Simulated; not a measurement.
**Equation of state of iron, fcc**

All numbers below come from an electronic-structure code, DFT, r2SCAN, plane waves (500 eV) with PAW, scalar-relativistic. The PAW files were generated under PBE, with cores re-solved for the functional.

The cell is scaled uniformly from the relaxed one, with fractional coordinates and shape fixed. Energies are extrapolated to zero smearing, pressures are those at the given smearing. Magnetic state: ferromagnetic.

```
V (Å³/atom)  E − E₀ (meV/atom)  P (GPa)  sphere moment (μB)
     10.724              104.7    27.39                2.77
     11.212               41.2    15.24                2.81
     11.699                9.7     6.28                2.87
     12.187                0.7    -0.11                2.95
     12.674               10.0    -6.02                3.00
     13.162               35.9   -10.94                3.04
     13.649               75.7   -15.07                3.06
```

Q: Fit a third-order Birch-Murnaghan equation.

A: V₀ = 12.16 Å³/atom, B₀ = 160 GPa, B₀′ = 4.1.

Cost: 7 timed runs behind this (r2SCAN equation of state) took 13 to 20 s of wall time each (median 16 s), on one thread of Intel Xeon Platinum 8259CL (Skylake/Cascade Lake). The hosts were shared, so the times are rough. The program was a development build.
